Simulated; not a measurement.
**SmAs: one candidate of a structure search**

Where does this trial cell of SmAs go when cell and atoms are let free?

Computed with an electronic-structure code (DFT PBE, scalar-relativistic, plane waves, PAW; 4f electrons in the core of a trivalent norm-conserving potential, unless a step's input says otherwise).

1 further run of the same task is left out (it didn't finish).

## Step 1: The starting structure

Symmetry: Fm-3m, No. 225, cubic system. Conventional cell: a = 6.180 Å, b = 6.180 Å, c = 6.180 Å, α = 90.00°, β = 90.00°, γ = 90.00°. Sm (site symmetry m-3m) has 6 As at 3.09 Å in its first shell of neighbours. As (site symmetry m-3m) is surrounded by 6 Sm at 3.09 Å.

As a file:

```cif
data_structure
_symmetry_space_group_name_H-M 'P 1'
_symmetry_Int_Tables_number 1
_cell_length_a 4.3700
_cell_length_b 4.3700
_cell_length_c 4.3700
_cell_angle_alpha 60.000
_cell_angle_beta 60.000
_cell_angle_gamma 60.000
_cell_volume 59.01
loop_
_atom_site_label
_atom_site_type_symbol
_atom_site_fract_x
_atom_site_fract_y
_atom_site_fract_z
_atom_site_occupancy
Sm1 Sm 0.50000 0.50000 0.50000 1
As1 As 0.00000 0.00000 0.00000 1
```

Recipe of the guess: random cell by space group and Wyckoff sites (Fm-3m, No. 225). Its size is a rough estimate.

## Step 2: The guess as it stands, on a coarse mesh

File input.yaml:

```yaml
crystal:
  lattice:
    - [0.0, 3.09005553, 3.09005553]
    - [3.09005553, 0.0, 3.09005553]
    - [3.09005553, 3.09005553, 0.0]
  atoms:
    - { symbol: Sm, position: [0.5, 0.5, 0.5] }
    - { symbol: As, position: [0.0, 0.0, 0.0] }
basis:
  ecutwfc: 690
kpoints:
  mp_grid: { grid: [6, 6, 6] }
hamiltonian:
  xc: pbe
  pseudopotentials:
    kind: paw
    paw: { Sm: "pseudopotentials/pbe/nc/lanthanide_3plus/Sm.nc.paw" }
scf:
  occupations: { method: gaussian, width: 0.1 }
  lower_state_search: "off"
output:
  forces: true
  stress: true
  eigenvalues: true
```

Started as:

```sh
$ dft run input.yaml --threads 1 --pin off --max-ram 2560MiB --backend cpu --events-out ev --progress --plain --runs-dir out
```

Output, cut to the lines that bear on the results:

```text
Warning: RAYON_NUM_THREADS=1 ignored (pool sized by the plan → 1); use --threads N
Sm: read from a norm-conserving record beside PAW files; such a site has no one-centre terms, and under a hybrid no exact exchange with its core (scaled_semilocal), whatever hamiltonian.pseudopotentials.frozen_core_exchange says
[...]
Pseudopotentials: kind: paw
Pseudopotential: Sm, nc, valence charge 11, recommended cutoff 680.284656 eV (normal), <dir>
Pseudopotential: As, paw, valence charge 15, recommended cutoff 420 eV (normal), As.paw
Functional definition: PBE
[...]
Crystal: 2 atoms, lattice volume = 59.010 Å³
Basis set: ecut = 690 eV, 2421 PW (Γ), exchange–correlation on 80×80×80 points (8 copies of the dense FFT grid, shifted against one another)
Bands: 17, of which v1, the nominal top of the filled ones, is band 13 counted from 1 (12 counted from 0)
Symmetry: 48 space group operations
Space group: Fm-3m (ITA 225), of the structure as read, at distance tolerance 3.9e-5 Å
k-points: 16 of 216
[...]
SCF iter   1: F=—  HF=-5949.475944 eV  |F-HF|=—  |Δ(HF+E_count)|=         —  Δρ=3.15e-2  dr2=6.73e-1  ethr=3.10e-3  ⟨swp⟩=5.9  Hψ=1308  notcnv=0
[...]
SCF iter   8: F=-5949.298791 eV  HF=-5949.298791 eV  |F-HF|=2.57e-9  |Δ(HF+E_count)|=   1.55e-7  Δρ=1.91e-6  dr2=3.21e-9  ethr=3.85e-10  ⟨swp⟩=6.6  Hψ=1407  notcnv=0
[...]
SCF converged after 8 iterations
Free energy (F): -5949.298791 eV
[...]
E sigma→0 (E₀):  -5949.298575 eV
Entropy (-TS):   -0.000432 eV (-0.216 meV/atom)
Fermi energy:    9.028140 eV
[...]
--- Forces (eV/Å), atoms counted from 1 ---
  atom   1  Sm     0.00000000     0.00000000     0.00000000
  atom   2  As    -0.00000000     0.00000000    -0.00000000
[...]
--- Stress (GPa, compression-positive) ---
       -6.770295      -0.000000       0.000000
       -0.000000      -6.770295      -0.000000
        0.000000      -0.000000      -6.770295
  P = ⅓ Tr σ = -6.7703 GPa (-67.703 kbar)
--- Band table (eV; the first three rows and the last of 16) ---
  k-point 0: bands = ["-32.1780", "-25.2175", "-25.2175", "-25.2078", "-25.2078", "-25.2078", "-11.4577", "-11.4577", "-11.4577", "-1.1676", "9.4974", "9.4974", "9.4974", "10.4380", "10.4380", "10.4380", "11.0889"]
[...]
```

Wall time 3 s (1 thread of Arm Neoverse V1, shared host); peak memory 0.33 GiB.

Read-out: pressure -6.8 GPa, largest force 0.00 eV/Å, gap on this mesh none (metal). A cheap, loose relaxation comes first.

## Step 3: Coarse relaxation

Changes to input.yaml since step 2:

```diff
@@ -24 +24,6 @@
   eigenvalues: true
+relax:
+  adjacent_minimum: "off"
+  f_tol: 0.04
+  max_steps: 70
+  cell: { stress_tol: 0.4 }
```

Started as:

```sh
$ dft run input.yaml --threads 1 --pin off --max-ram 2560MiB --backend cpu --events-out ev --progress --plain --runs-dir out
```

Output:

```text
Warning: RAYON_NUM_THREADS=1 ignored (pool sized by the plan → 1); use --threads N
Sm: read from a norm-conserving record beside PAW files; such a site has no one-centre terms, and under a hybrid no exact exchange with its core (scaled_semilocal), whatever hamiltonian.pseudopotentials.frozen_core_exchange says
Engine: dft, aarch64-unknown-linux-gnu
[... 4 set-up lines as earlier in the session ...]
  parameter kappa = 0.804
  parameter beta = 0.06672455060314922
  exchange = pbe_x(kappa = kappa, mu = beta*pi^2/3)
  correlation = pbe_c(beta = beta)
Crystal: 2 atoms, lattice volume = 59.010 Å³
Basis set: ecut = 690 eV, 2421 PW (Γ), exchange–correlation on 80×80×80 points (8 copies of the dense FFT grid, shifted against one another)
Bands: 17, of which v1, the nominal top of the filled ones, is band 13 counted from 1 (12 counted from 0)
[... 2 set-up lines as earlier in the session ...]
k-points: 16 of 216
Non-local potential: Sm, projectors of the file, l = 0: 2, l = 1: 2, l = 2: 2, l = 3: 1
Non-local potential: As, projectors of the file, l = 0: 2, l = 1: 2, l = 2: 3, l = 3: 1
PAW form: soft (Blöchl's): semilocal exchange-correlation on the pseudo side does not see the compensation charge
PAW one-centre angular grid: As, 590 points (default); XC on 64 Gauss nodes
Initial density: superposition of atomic densities (chi_scale 0.1, normalization cell, long waves kept (reshape's long-wave potential 0.00 eV rms))
Initial wavefunctions: pseudopotential atomic-orbital guess
Functional: x = pbe(κ = 0.804, μ = 0.2195149727645171), c = pbe(β = 0.06672455060314922)
SCF iter   1: F=—  HF=-5949.475944 eV  |F-HF|=—  |Δ(HF+E_count)|=         —  Δρ=3.15e-2  dr2=6.73e-1  ethr=3.10e-3  ⟨swp⟩=5.9  Hψ=1308  notcnv=0
preconditioner: auto → none  [insulator: Δε(μ)=0.719 eV  Ē_g=6.432 eV  σ=0.100 eV  W_gap=0.64  n_scr=14 (ndim 8)  ℏωp=13.7 eV  f_vac=0.000  D(μ)=0.85/eV (n_scr^D=0)  ε∞_Penn≈5.5]
SCF iter   2: F=—  HF=-5949.334738 eV  |F-HF|=—  |Δ(HF+E_count)|=   1.41e-1  Δρ=1.50e-2  dr2=1.89e-1  ethr=2.59e-3  ⟨swp⟩=3.8  Hψ=673  notcnv=0  defer=1
SCF iter   3: F=—  HF=-5949.298711 eV  |F-HF|=—  |Δ(HF+E_count)|=   3.60e-2  Δρ=8.17e-3  dr2=2.95e-2  ethr=7.26e-4  ⟨swp⟩=2.3  Hψ=412  notcnv=0  defer=1
SCF iter   4: F=—  HF=-5949.298637 eV  |F-HF|=—  |Δ(HF+E_count)|=   7.31e-5  Δρ=1.54e-3  dr2=1.23e-3  ethr=1.13e-4  ⟨swp⟩=2.2  Hψ=473  notcnv=0  defer=1
SCF iter   5: F=—  HF=-5949.298770 eV  |F-HF|=—  |Δ(HF+E_count)|=   1.33e-4  Δρ=2.89e-4  dr2=3.40e-5  ethr=4.73e-6  ⟨swp⟩=2.6  Hψ=465  notcnv=0  defer=1
SCF iter   6: F=—  HF=-5949.298793 eV  |F-HF|=—  |Δ(HF+E_count)|=   2.32e-5  Δρ=7.57e-5  dr2=5.62e-6  ethr=1.31e-7  ⟨swp⟩=2.1  Hψ=413  notcnv=0  defer=1
SCF iter   7: F=—  HF=-5949.298791 eV  |F-HF|=—  |Δ(HF+E_count)|=   2.18e-6  Δρ=1.99e-5  dr2=4.14e-7  ethr=2.16e-8  ⟨swp⟩=2.1  Hψ=381  notcnv=0  defer=1
SCF iter   8: F=-5949.298791 eV  HF=-5949.298791 eV  |F-HF|=2.57e-9  |Δ(HF+E_count)|=   1.55e-7  Δρ=1.91e-6  dr2=3.21e-9  ethr=3.85e-10  ⟨swp⟩=6.6  Hψ=1407  notcnv=0
SCF 1 converged in 8 iterations: F = -5949.298791 eV  dr2 = 3.21e-9
relax step   1: F+E_penalty+E_count = -5949.29879091 eV  Δ(F+E_penalty+E_count) = +0.000e0 eV  max|allowed force component| = 7.708e-30 eV/Å  Δτ_max = 0.0000 Å  P = -6.770 GPa  Ω = 59.010 Å³  (8 SCF iters, dr2 threshold 1.00e-7 eV, accepted)
Crystal: 2 atoms, lattice volume = 50.794 Å³
Basis set: ecut = 690 eV, 2085 PW (Γ), exchange–correlation on 80×80×80 points (8 copies of the dense FFT grid, shifted against one another)
Initial density: handed on by an earlier stage of this run
Initial wavefunctions: those handed on with the density
iter 1 solved again at ethr=1.78e-4 eV; its pass at ethr=3.10e-3 eV (dr2=4.62e-2 eV) is discarded
SCF iter   1: F=—  HF=-5949.449320 eV  |F-HF|=—  |Δ(HF+E_count)|=         —  Δρ=6.72e-3  dr2=4.67e-2  ethr=1.78e-4  ⟨swp⟩=1.8  Hψ=1887  notcnv=0
preconditioner: auto → none  [insulator: Δε(μ)=0.822 eV  Ē_g=7.323 eV  σ=0.100 eV  W_gap=0.56  n_scr=14 (ndim 8)  ℏωp=14.7 eV  f_vac=0.000  D(μ)=0.80/eV (n_scr^D=0)  ε∞_Penn≈5.0]
SCF iter   2: F=—  HF=-5949.436405 eV  |F-HF|=—  |Δ(HF+E_count)|=   1.29e-2  Δρ=3.05e-3  dr2=7.84e-3  ethr=1.78e-4  ⟨swp⟩=2.8  Hψ=446  notcnv=0
SCF iter   3: F=—  HF=-5949.434378 eV  |F-HF|=—  |Δ(HF+E_count)|=   2.03e-3  Δρ=1.30e-3  dr2=6.43e-4  ethr=3.01e-5  ⟨swp⟩=2.6  Hψ=422  notcnv=0
SCF iter   4: F=—  HF=-5949.434399 eV  |F-HF|=—  |Δ(HF+E_count)|=   2.05e-5  Δρ=1.87e-4  dr2=1.81e-5  ethr=2.47e-6  ⟨swp⟩=2.3  Hψ=368  notcnv=0
SCF iter   5: F=—  HF=-5949.434405 eV  |F-HF|=—  |Δ(HF+E_count)|=   6.19e-6  Δρ=3.11e-5  dr2=2.14e-7  ethr=6.96e-8  ⟨swp⟩=2.9  Hψ=485  notcnv=0
SCF iter   6: F=-5949.434405 eV  HF=-5949.434405 eV  |F-HF|=2.04e-9  |Δ(HF+E_count)|=   1.88e-7  Δρ=2.47e-6  dr2=2.38e-9  ethr=7.69e-10  ⟨swp⟩=6.3  Hψ=1379  notcnv=0
SCF 2 converged in 6 iterations: F = -5949.434405 eV  dr2 = 2.38e-9
relax step   2: F+E_penalty+E_count = -5949.43440532 eV  Δ(F+E_penalty+E_count) = -1.356e-1 eV  max|allowed force component| = 1.132e-29 eV/Å  Δτ_max = 0.0000 Å  P = +2.633 GPa  Ω = 50.794 Å³  energy of the carried Pulay correction = +8.873e-5 eV  (6 SCF iters, dr2 threshold 2.00e-7 eV, accepted)
Crystal: 2 atoms, lattice volume = 52.854 Å³
Basis set: ecut = 690 eV, 2109 PW (Γ), exchange–correlation on 80×80×80 points (8 copies of the dense FFT grid, shifted against one another)
iter 1 solved again at ethr=1.85e-5 eV; its pass at ethr=3.10e-3 eV (dr2=4.81e-3 eV) is discarded
SCF iter   1: F=—  HF=-5949.449635 eV  |F-HF|=—  |Δ(HF+E_count)|=         —  Δρ=2.04e-3  dr2=4.78e-3  ethr=1.85e-5  ⟨swp⟩=1.9  Hψ=1939  notcnv=0
preconditioner: auto → none  [insulator: Δε(μ)=0.148 eV  Ē_g=7.290 eV  σ=0.100 eV  W_gap=0.69  n_scr=14 (ndim 8)  ℏωp=14.4 eV  f_vac=0.000  D(μ)=0.50/eV (n_scr^D=0)  ε∞_Penn≈4.9]
SCF iter   2: F=—  HF=-5949.448337 eV  |F-HF|=—  |Δ(HF+E_count)|=   1.30e-3  Δρ=9.24e-4  dr2=7.95e-4  ethr=1.84e-5  ⟨swp⟩=2.6  Hψ=364  notcnv=0
SCF iter   3: F=—  HF=-5949.448114 eV  |F-HF|=—  |Δ(HF+E_count)|=   2.23e-4  Δρ=3.57e-4  dr2=4.92e-5  ethr=3.06e-6  ⟨swp⟩=2.6  Hψ=395  notcnv=0
SCF iter   4: F=—  HF=-5949.448115 eV  |F-HF|=—  |Δ(HF+E_count)|=   4.96e-7  Δρ=5.49e-5  dr2=1.68e-6  ethr=1.89e-7  ⟨swp⟩=2.4  Hψ=420  notcnv=0
SCF iter   5: F=-5949.448115 eV  HF=-5949.448115 eV  |F-HF|=1.22e-8  |Δ(HF+E_count)|=   2.12e-7  Δρ=8.04e-6  dr2=1.70e-8  ethr=7.69e-10  ⟨swp⟩=7.4  Hψ=1453  notcnv=0
SCF 3 converged in 5 iterations: F = -5949.448115 eV  dr2 = 1.70e-8
relax step   3: F+E_penalty+E_count = -5949.44811476 eV  Δ(F+E_penalty+E_count) = -1.371e-2 eV  max|allowed force component| = 1.073e-29 eV/Å  Δτ_max = 0.0000 Å  P = -0.405 GPa  Ω = 52.854 Å³  energy of the carried Pulay correction = +6.525e-5 eV  (5 SCF iters, dr2 threshold 2.00e-7 eV, accepted)
Crystal: 2 atoms, lattice volume = 52.570 Å³
iter 1 solved again at ethr=3.14e-7 eV; its pass at ethr=3.10e-3 eV (dr2=8.15e-5 eV) is discarded
SCF iter   1: F=—  HF=-5949.448521 eV  |F-HF|=—  |Δ(HF+E_count)|=         —  Δρ=2.67e-4  dr2=8.19e-5  ethr=3.14e-7  ⟨swp⟩=2.9  Hψ=1744  notcnv=0
preconditioner: auto → Kerker (q_TF=auto, 2.426 Å⁻¹)  [metal: Δε(μ)=0.097 eV  Ē_g=7.273 eV  σ=0.100 eV  W_gap=0.49  n_scr=14 (ndim 8)  ℏωp=14.5 eV  f_vac=0.000  D(μ)=0.68/eV (n_scr^D=0)]
SCF iter   2: F=—  HF=-5949.448502 eV  |F-HF|=—  |Δ(HF+E_count)|=   1.91e-5  Δρ=1.38e-4  dr2=2.14e-5  ethr=3.14e-7  ⟨swp⟩=2.0  Hψ=302  notcnv=0
preconditioner: auto → none  [insulator: Δε(μ)=0.100 eV  Ē_g=7.275 eV  σ=0.100 eV  W_gap=0.50  n_scr=14 (ndim 8)  ℏωp=14.5 eV  f_vac=0.000  D(μ)=0.68/eV (n_scr^D=0)  ε∞_Penn≈5.0]
SCF iter   3: F=—  HF=-5949.448495 eV  |F-HF|=—  |Δ(HF+E_count)|=   6.49e-6  Δρ=2.83e-5  dr2=2.23e-7  ethr=8.23e-8  ⟨swp⟩=3.1  Hψ=477  notcnv=0
SCF iter   4: F=-5949.448495 eV  HF=-5949.448495 eV  |F-HF|=1.30e-8  |Δ(HF+E_count)|=   1.97e-7  Δρ=6.67e-6  dr2=1.72e-8  ethr=7.69e-10  ⟨swp⟩=6.8  Hψ=1366  notcnv=0
SCF 4 converged in 4 iterations: F = -5949.448495 eV  dr2 = 1.72e-8
relax step   4: F+E_penalty+E_count = -5949.44849505 eV  Δ(F+E_penalty+E_count) = -3.803e-4 eV  max|allowed force component| = 5.995e-29 eV/Å  Δτ_max = 0.0000 Å  P = -0.018 GPa  Ω = 52.570 Å³  energy of the carried Pulay correction = +6.844e-5 eV  (4 SCF iters, dr2 threshold 2.00e-7 eV, accepted)
Initial wavefunctions: pseudopotential atomic-orbital guess (no wavefunctions were taken with the density)
iter 1 solved again at ethr=1.35e-8 eV; its pass at ethr=3.10e-3 eV (dr2=3.52e-6 eV) is discarded
SCF iter   1: F=—  HF=-5949.448453 eV  |F-HF|=—  |Δ(HF+E_count)|=         —  Δρ=1.30e-5  dr2=2.09e-8  ethr=1.35e-8  ⟨swp⟩=5.4  Hψ=2402  notcnv=0
preconditioner: auto → none  [insulator: Δε(μ)=0.102 eV  Ē_g=7.278 eV  σ=0.100 eV  W_gap=0.51  n_scr=14 (ndim 8)  ℏωp=14.5 eV  f_vac=0.000  D(μ)=0.67/eV (n_scr^D=0)  ε∞_Penn≈5.0]
SCF iter   2: F=—  HF=-5949.448455 eV  |F-HF|=—  |Δ(HF+E_count)|=   1.91e-6  Δρ=6.71e-6  dr2=5.67e-9  ethr=8.03e-11  ⟨swp⟩=2.7  Hψ=485  notcnv=0
SCF iter   3: F=—  HF=-5949.448455 eV  |F-HF|=—  |Δ(HF+E_count)|=   2.13e-8  Δρ=2.60e-6  dr2=1.41e-9  ethr=2.18e-11  ⟨swp⟩=3.0  Hψ=480  notcnv=0
SCF iter   4: F=-5949.448455 eV  HF=-5949.448455 eV  |F-HF|=1.33e-10  |Δ(HF+E_count)|=   3.24e-9  Δρ=4.85e-7  dr2=2.07e-10  ethr=4.92e-12  ⟨swp⟩=6.9  Hψ=1174  notcnv=0
SCF 5 converged in 4 iterations: F = -5949.448455 eV  dr2 = 2.07e-10
relax step   5: F+E_penalty+E_count = -5949.44845510 eV  Δ(F+E_penalty+E_count) = +3.996e-5 eV  max|allowed force component| = 3.931e-29 eV/Å  Δτ_max = 0.0000 Å  P = -0.018 GPa  Ω = 52.570 Å³  stress off target by 1.77e-2 GPa  SCF on the basis re-selected at this cell (its energy is not comparable with the rows above)  (4 SCF iters)
basis re-selected at this cell: Δ(F+E_penalty+E_count) = +3.996e-5 eV, ΔP = +0.000 GPa vs the last step (what re-selecting the basis moved, of the pressure what is left beyond the Pulay correction that the steps carried, after the strain that the cell walked since its last selection, with what the two solves' SCF thresholds leave and, on support functions, any second-order correction that the steps lacked; it is no measure of the basis error at this ecutwfc). This SCF's stress stands 1.77e-2 GPa from its target on what of the cell is left free (relax.cell.stress_tol is 4.00e-1 GPa) and its largest allowed force component is 3.93e-29 eV/Å (relax.f_tol is 4.00e-2 eV/Å): within both
SCF converged after 4 iterations
Free energy (F): -5949.448455 eV
Harris-Foulkes:  -5949.448455 eV  (|F-HF|=1.33e-10)
Internal energy: -5949.445112 eV  (E = F + TS)
E sigma→0 (E₀):  -5949.446784 eV
Entropy (-TS):   -0.003343 eV (-1.671 meV/atom)
Fermi energy:    10.374551 eV
--- Per-component energies (eV) ---
  E_band       = -303.377026
  E_kinetic    = 362.635461
  E_local      = -2269.483342  (includes V_loc(G=0)·N_el)
  E_nonlocal   = -637.639901
  E_hartree    = 1138.462366
  E_xc         = -351.897326
  E_vxc        = -267.474560  (∫ρ·V_xc dr)
  E_paw        = -1835.424057  (= ΣΔE_a)
  E_vpaw       = 231.660220  (= ΣTr[D̂ρ^β])
  E_aug_tail   = -0.000003  (compensation charges beyond the density's cutoff)
  E_ewald      = -2356.098309
  E_smearing   = -0.003343  (= −TS)
  E_closure    = -0.000000  (closes the sum)
  Σ components = -5949.448455   (vs F -5949.448455, Δ=0.00e0)
--- Forces (eV/Å), atoms counted from 1 ---
  atom   1  Sm     0.00000000     0.00000000     0.00000000
  atom   2  As    -0.00000000     0.00000000     0.00000000
  max |Σ_I F_I| component: 7.28e-29 eV/Å
--- Stress (GPa, compression-positive) ---
       -0.017729      -0.000000      -0.000000
       -0.000000      -0.017729      -0.000000
       -0.000000      -0.000000      -0.017729
  P = ⅓ Tr σ = -0.0177 GPa (-0.177 kbar)
--- Band table (eV; the first three rows and the last of 16) ---
  k-point 0: bands = ["-30.2726", "-23.8029", "-23.8029", "-23.7895", "-23.7895", "-23.7895", "-9.5906", "-9.5906", "-9.5906", "-0.0943", "11.0522", "11.0522", "11.0522", "11.8808", "11.8808", "11.8808", "12.6867"]
  k-point 1: bands = ["-30.2689", "-23.8030", "-23.8030", "-23.7894", "-23.7893", "-23.7893", "-9.6710", "-9.5955", "-9.5955", "0.2074", "9.2422", "9.8982", "9.8982", "12.3642", "12.3667", "12.3667", "14.3104"]
  k-point 2: bands = ["-30.2615", "-23.8033", "-23.8033", "-23.7893", "-23.7891", "-23.7891", "-9.8249", "-9.6052", "-9.6052", "0.8919", "7.3370", "8.8591", "8.8591", "13.0629", "13.4565", "13.4565", "16.5594"]
  k-point 15: bands = ["-30.2538", "-23.8028", "-23.8011", "-23.7894", "-23.7888", "-23.7884", "-9.7918", "-9.7208", "-9.6943", "0.8276", "8.4447", "8.6981", "8.8885", "12.1105", "14.3533", "14.4685", "15.1970"]
--- Relaxed structure (4 steps of the walk, 4 accepted, 1 SCFs on fresh bases) ---
  F+E_penalty+E_count = -5949.44845510 eV   max|allowed force component| = 3.931e-29 eV/Å   (the final SCF, on the basis selected at the relaxed cell)
  cell:  # Å, volume = 52.5698 Å³
    - [-5.139956538183426e-33, 2.973277629203217, 2.973277629203217]
    - [2.973277629203217, -2.3438711351319716e-33, 2.973277629203217]
    - [2.973277629203217, 2.973277629203217, 1.4840271045808405e-33]
  atoms:
    - { symbol: Sm, position: [0.49999999999999994, 0.49999999999999994, 0.49999999999999994] }
    - { symbol: As, position: [-4.869274206733708e-37, 1.704245972423669e-36, 3.165028234525562e-36] }
```

Wall time 14 s (1 thread of Arm Neoverse V1, shared host); peak memory 0.34 GiB.

Step by step:

```csv
step,E - E(step 1) (eV/cell),largest force component (eV/Å),pressure (GPa),volume (Å³)
1,0.0000,0.0000,-6.77,59.01
2,-0.1356,0.0000,2.63,50.79
3,-0.1493,0.0000,-0.41,52.85
4,-0.1497,0.0000,-0.02,52.57
5,-0.1497,0.0000,-0.02,52.57
```

Step 1 is the start. Step 5 repeats the geometry before it on a plane-wave basis chosen anew for that cell, so its energy need not be comparable with the rows above.

Lengths and angles in the start's conventional setting:

|  | before | after | change |
| --- | --- | --- | --- |
| a (Å) | 6.180 | 5.947 | -3.8 % |
| b (Å) | 6.180 | 5.947 | -3.8 % |
| c (Å) | 6.180 | 5.947 | -3.8 % |
| volume (Å³/atom) | 29.51 | 26.28 | -10.9 % |
| shortest distance (Å) | 3.090 | 2.973 | -3.8 % |
| space group (0.01 Å) | Fm-3m | Fm-3m | same |

The run keeps the 48 symmetry operations of the start, so it could not have lowered the symmetry.

## Step 4: Relaxation on the finer mesh

The end of the coarse run is made exact in the group found at a tolerance of 0.06 Å and reduced to its primitive cell.

File input.yaml:

```yaml
crystal:
  lattice:
    - [0.0, 2.9732776292, 2.9732776292]
    - [2.9732776292, 0.0, 2.9732776292]
    - [2.9732776292, 2.9732776292, 0.0]
  atoms:
    - { symbol: Sm, position: [0.5, 0.5, 0.5] }
    - { symbol: As, position: [0.0, 0.0, 0.0] }
basis:
  ecutwfc: 690
kpoints:
  mp_grid: { grid: [16, 16, 16] }
hamiltonian:
  xc: pbe
  pseudopotentials:
    kind: paw
    paw: { Sm: "pseudopotentials/pbe/nc/lanthanide_3plus/Sm.nc.paw" }
scf:
  occupations: { method: gaussian, width: 0.1 }
output:
  forces: true
  stress: true
  eigenvalues: true
relax:
  adjacent_minimum: "off"
  f_tol: 0.01
  max_steps: 80
  cell: { stress_tol: 0.05 }
```

Started as:

```sh
$ dft run input.yaml --threads 1 --pin off --max-ram 2560MiB --backend cpu --events-out ev --progress --plain --runs-dir out
```

Output, cut to the lines that bear on the results:

```text
Warning: RAYON_NUM_THREADS=1 ignored (pool sized by the plan → 1); use --threads N
Sm: read from a norm-conserving record beside PAW files; such a site has no one-centre terms, and under a hybrid no exact exchange with its core (scaled_semilocal), whatever hamiltonian.pseudopotentials.frozen_core_exchange says
[...]
[... 4 set-up lines as earlier in the session ...]
[...]
Crystal: 2 atoms, lattice volume = 52.570 Å³
Basis set: ecut = 690 eV, 2109 PW (Γ), exchange–correlation on 80×80×80 points (8 copies of the dense FFT grid, shifted against one another)
Bands: 17, of which v1, the nominal top of the filled ones, is band 13 counted from 1 (12 counted from 0)
[... 1 set-up line as earlier in the session ...]
[...]
       -0.000402      -0.000000      -0.000000
       -0.000000      -0.000402      -0.000000
       -0.000000      -0.000000      -0.000402
  P = ⅓ Tr σ = -0.0004 GPa (-0.004 kbar)
--- Band table (eV; the first three rows and the last of 145) ---
  k-point 0: bands = ["-30.2407", "-23.7937", "-23.7937", "-23.7802", "-23.7802", "-23.7802", "-9.5593", "-9.5593", "-9.5593", "-0.0838", "11.0706", "11.0706", "11.0706", "11.9035", "11.9035", "11.9035", "12.7117"]
[...]
--- Relaxed structure (3 steps of the walk, 2 accepted, 1 SCFs on fresh bases) ---
  F+E_penalty+E_count = -5949.45671854 eV   max|allowed force component| = 1.390e-29 eV/Å   (the final SCF, on the basis selected at the relaxed cell)
  cell:  # Å, volume = 52.4811 Å³
    - [2.038148813158236e-34, 2.9716049695076676, 2.9716049695076676]
    - [2.9716049695076676, 3.0572232197373543e-34, 2.9716049695076676]
    - [2.9716049695076676, 2.9716049695076676, -1.019074406579118e-34]
  atoms:
    - { symbol: Sm, position: [0.5, 0.5, 0.5] }
    - { symbol: As, position: [6.136686858649905e-48, -2.5774084806329603e-47, -5.768485647130912e-47] }
```

It took 83 s on 1 thread of Arm Neoverse V1, shared host; peak memory 0.52 GiB.

Relaxation path:

```
step  E - E(step 1) (eV/cell)  largest force component (eV/Å)  pressure (GPa)  volume (Å³)
   1                   0.0000                          0.0000           -0.12        52.57
   2                   0.0000                          0.0000            0.13        52.39
   3                   0.0000                          0.0000            0.00        52.48
   4                   0.0000                          0.0000            0.00        52.48
```

Step 1 is the start. Step 4 repeats the geometry before it on a plane-wave basis chosen anew for that cell, so its energy need not be comparable with the rows above. Step 2 was tried and not accepted.

Lengths and angles in the start's conventional setting:

|  | before | after | change |
| --- | --- | --- | --- |
| a (Å) | 5.947 | 5.943 | -0.1 % |
| b (Å) | 5.947 | 5.943 | -0.1 % |
| c (Å) | 5.947 | 5.943 | -0.1 % |
| volume (Å³/atom) | 26.28 | 26.24 | -0.2 % |
| shortest distance (Å) | 2.973 | 2.972 | -0.1 % |
| space group (0.01 Å) | Fm-3m | Fm-3m | same |

The run keeps the 48 symmetry operations of the start, so it could not have lowered the symmetry.

[end of part 1 of 2]
